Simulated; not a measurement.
# NbB2: the cost of one run

Computed with an electronic-structure code (DFT PBE, scalar-relativistic, plane waves, PAW, unless a step's input says otherwise).

## (1) Starting point

Symmetry: P-6m2, No. 187, hexagonal system. Conventional cell: a = 4.195 Å, b = 4.195 Å, c = 4.640 Å, α = 90.00°, β = 90.00°, γ = 120.00°. Nb (site symmetry -6m2) is surrounded by 2 B at 1.74 Å. Nb (site symmetry -6m2) has 12 B at 2.49 Å as nearest neighbours. B (site symmetry 3m) is surrounded by 1 B at 1.15 Å.

As a file:

```cif
data_structure
_symmetry_space_group_name_H-M 'P-6m2'
_symmetry_Int_Tables_number 187
_cell_length_a 4.1954
_cell_length_b 4.1954
_cell_length_c 4.6395
_cell_angle_alpha 90.000
_cell_angle_beta 90.000
_cell_angle_gamma 120.000
_cell_volume 70.72
loop_
_atom_site_label
_atom_site_type_symbol
_atom_site_symmetry_multiplicity
_atom_site_Wyckoff_symbol
_atom_site_fract_x
_atom_site_fract_y
_atom_site_fract_z
_atom_site_occupancy
Nb1 Nb 1 a 0.00000 0.00000 0.00000 1
Nb2 Nb 1 f 0.66667 0.33333 0.50000 1
B1 B 2 g 0.00000 0.00000 0.37569 1
B2 B 2 h 0.33333 0.66667 0.62351 1
```

The cell is invented: random cell by space group and Wyckoff sites (P-6m2, No. 187). Lengths come from tabulated atomic sizes and are only a guess.

## (2) A first look at the guess

The input, input.yaml:

```yaml
crystal:
  lattice:
    - [4.19540516, 0.0, 0.0]
    - [-2.09770258, 3.63332745, 0.0]
    - [0.0, 0.0, 4.6395394]
  atoms:
    - { symbol: Nb, position: [0.33333333, 0.66666667, 0.0] }
    - { symbol: Nb, position: [0.0, 0.0, 0.5] }
    - { symbol: B, position: [0.33333333, 0.66666667, 0.37568975] }
    - { symbol: B, position: [0.33333333, 0.66666667, 0.62431025] }
    - { symbol: B, position: [0.66666667, 0.33333333, 0.62350545] }
    - { symbol: B, position: [0.66666667, 0.33333333, 0.37649455] }
basis:
  ecutwfc: 420
kpoints:
  mp_grid: { grid: [6, 6, 4] }
hamiltonian:
  xc: pbe
scf:
  occupations: { method: gaussian, width: 0.1 }
  lower_state_search: "off"
output:
  forces: true
  stress: true
  eigenvalues: true
```

Started as:

```
> dft run input.yaml --threads 1 --pin off --max-ram 2560MiB --backend cpu --events-out ev --progress --plain --runs-dir out
```

What time and memory should one allow on 1 thread of Intel Xeon 6975P-C (Granite Rapids), shared host?

About 1.6 s, with a peak of 0.33 GiB.
